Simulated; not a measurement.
Consider a crystal of LaNb₂O₂ in space group Pmmm (No. 47), with La on 1b; Nb on 2p; O on 1h and 1e.

Level of theory: DFT PBE, scalar-relativistic, plane waves, PAW. Cutoff 420 eV, Γ-centred mesh, Gaussian smearing, no spin polarisation.

Formation energies are uncorrected and refer to the elements' standard structures at the same level (O₂ as a molecule).

Q: Which cell and coordinates does it relax to?

A:

Space group Pmmm (No. 47). a = 3.136 Å, b = 5.792 Å, c = 6.577 Å, α = 90.00°, β = 90.00°, γ = 90.00°
```json
{"atom": "La", "site": "1b", "symmetry": "mmm", "x": "0.5000", "y": "0.0000", "z": "0.0000"}
{"atom": "Nb", "site": "2p", "symmetry": "m2m", "x": "0.5000", "y": "0.8158", "z": "0.5000"}
{"atom": "O", "site": "1h", "symmetry": "mmm", "x": "0.5000", "y": "0.5000", "z": "0.5000"}
{"atom": "O", "site": "1e", "symmetry": "mmm", "x": "0.0000", "y": "0.5000", "z": "0.0000"}
```

Around La lie 2 La at 3.14 Å, 4 O at 3.29 Å and 4 Nb at 3.46 Å; around Nb lie 1 O at 1.83 Å, 1 Nb at 2.13 Å, 2 Nb at 3.14 Å and 2 La at 3.46 Å; around O on its first site lie 2 Nb at 1.83 Å, 2 O at 3.14 Å, 4 Nb at 3.63 Å and 4 O at 3.64 Å; O on its second site has 2 O at 3.14 Å, 4 La at 3.29 Å and 4 O at 3.64 Å. Another local minimum with the same sites may exist.

Q: And its energy and gap?

A: The formation energy is +0.28 eV/atom and the gap on the 12×8×6 mesh of the 5-atom cell is 0 eV (a metal). A positive value: parting into the elements would lower its energy.

The last run used Gaussian smearing of 0.10 eV. An odd number of electrons in the primitive cell allows no gap without spin; a larger cell or a magnetic state could open one. The cell is a metal run without spin; a magnetic state may lie lower. Symmetry constrained the relaxation, so the result can be a saddle point. Another cell of LaNb2O2 relaxed alike, in P-3m1, lies 1.94 eV/atom lower, so this cell isn't the stable form at this level.

Wall-clock times with 5 atoms in the input, where recorded: PBE single point (2 runs), 10 to 24 s each; PBE cell relaxation (4 runs), 75 s to 7.9 min each. They ran on one thread of Intel Xeon at 2.5 GHz (Skylake/Cascade Lake). Launch command: `dft run input.yaml --threads 1 --pin off --max-ram 2560MiB --backend cpu --events-out ev --progress --plain --runs-dir out`. Each time covers all that its run computed. The hosts were shared, so the times are rough. The program was a development build.
